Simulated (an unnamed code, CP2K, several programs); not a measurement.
Energy against volume for CdSiN2 as one 4-atom ordering (R3m) on the zincblende lattice, at fixed shape and fractional coordinates, computed by several methods (PBE and r2SCAN, where shown, with plane waves in the unnamed code); the cell shown is that of r2SCAN. With free coordinates or axes held, a curve is too stiff, and on another method's shape its minimum isn't the method's own volume. The symmetry is R3m (No. 160, trigonal); a = 3.128 Å, c = 17.175 Å in the conventional setting, 12.13 Å³ an atom. Around Cd lie 4 N at 2.15–2.30 Å; around Si lie 4 N at 1.62–1.92 Å; around N lie 1 Si at 1.62 Å and 3 Cd at 2.15 Å; around N lie 3 Si at 1.92 Å and 1 Cd at 2.30 Å. The calculation is spin-unpolarised, and the structure need not be a phase that has been made. Energies count from each curve's lowest point; fits are third-order Birch-Murnaghan.

```cif
data_structure
_symmetry_space_group_name_H-M 'R3m:H'
_symmetry_Int_Tables_number 160
_cell_length_a 3.1278
_cell_length_b 3.1278
_cell_length_c 17.1750
_cell_angle_alpha 90.000
_cell_angle_beta 90.000
_cell_angle_gamma 120.000
_cell_volume 145.52
loop_
_atom_site_label
_atom_site_type_symbol
_atom_site_symmetry_multiplicity
_atom_site_Wyckoff_symbol
_atom_site_fract_x
_atom_site_fract_y
_atom_site_fract_z
_atom_site_occupancy
Cd1 Cd 3 a 0.66667 0.33333 0.33004 1
Si1 Si 3 a 0.33333 0.66667 0.15898 1
N1 N 3 a 0.33333 0.66667 0.06465 1
N2 N 3 a 0.66667 0.33333 0.19633 1
```

PBE/SZV (CP2K), on the shape of the cell shown:

| V (Å³/atom) | E (meV/atom) |
| --- | --- |
| 10.671 | 462.64 |
| 11.399 | 243.51 |
| 12.126 | 107.20 |
| 12.854 | 31.73 |
| 13.581 | 0.00 |

The lowest point is an end point, so the minimum isn't bracketed.

Question: PBE/DZVP (CP2K), on the shape of the cell shown, gives

| V (Å³/atom) | E (meV/atom) |
| --- | --- |
| 10.671 | 192.11 |
| 11.399 | 63.67 |
| 12.126 | 5.94 |
| 12.854 | 0.00 |
| 13.581 | 29.96 |

What equilibrium volume and bulk modulus follow?

Answer: V₀ = 12.59 Å³ an atom and B₀ = 156 GPa.

Question: PBE, on the shape of its own relaxed cell, gives

| V (Å³/atom) | E (meV/atom) |
| --- | --- |
| 11.730 | 25.11 |
| 12.105 | 5.94 |
| 12.479 | 0.00 |
| 12.853 | 5.45 |
| 13.228 | 20.49 |

What equilibrium volume and bulk modulus follow?

Answer: V₀ = 12.48 Å³ an atom and B₀ = 161 GPa.

light PBE (260 eV, its own mesh), on the shape of the cell shown:
```
V (Å³/atom)  E (meV/atom)
     11.156         97.85
     11.641         33.96
     12.126          0.00
     12.611         13.32
     13.096         19.30
     13.581         56.71
```
The points scatter about a smooth fit, as a low cutoff and a light mesh can make them, so no fit is quoted.

Question: r2SCAN, on the shape of its own relaxed cell, gives
```tsv
V (Å³/atom)	E (meV/atom)
11.399	27.79
11.762	6.59
12.126	0.00
12.490	5.86
12.854	22.09
```
What equilibrium volume and bulk modulus follow?

Answer: V₀ = 12.13 Å³ an atom and B₀ = 181 GPa.

Wall times with 4 atoms in the input, where recorded: PBE single point in the unnamed code (11 runs), 0.6 to 3.3 s each; r2SCAN single point in the unnamed code (5 runs), 8.2 to 8.8 s each. They ran on 2 threads of Arm Neoverse V1. Each time covers all that its run computed. The hosts were shared with other jobs. The unnamed code was a development build.
